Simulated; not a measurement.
## Relaxing iron (fcc)

Method: DFT, PBEsol, plane waves (420 eV) with PAW, scalar-relativistic. (PAW data from PBE, frozen cores regenerated.)

k-point mesh 15×15×15, Fermi-Dirac smearing 0.1 eV, no spin polarisation. Cell and atoms relax.

Starting structure:

```yaml
crystal:
  lattice:
    - [0.00000, 1.80578, 1.80578]
    - [1.80578, 0.00000, 1.80578]
    - [1.80578, 1.80578, 0.00000]
  atoms:
    - { symbol: Fe, position: [0.00000, 0.00000, 0.00000] }
```

Q: The pressure at the start is -37.0 GPa. By how much does the volume change?

A: From 11.78 to 9.88 Å³ per atom, -16.1 %. The final cell has a = 3.407 Å.

Q: How much energy does the relaxation gain?

A: 258.0 meV per atom.

Path of the relaxation (the plane waves are chosen anew near the end, which can shift the energy a little):

```tsv
step	E − E(final) (meV/atom)	V (Å³/atom)	P (GPa)	max force (eV/Å)
0	257.98	11.777	-37.00	0.000
1	20.06	10.359	-13.35	0.000
2	2.35	9.701	6.15	0.000
3	-0.92	9.900	-0.51	0.000
4	-0.96	9.884	0.00	0.000
5	0.00	9.884	-0.01	0.000
```

Spin polarisation is off here; a magnetic state may lie lower.

Time and hardware: the PBEsol relaxation behind this took 7.3 s of wall time on 2 threads (processor not recorded). The program was a development build.
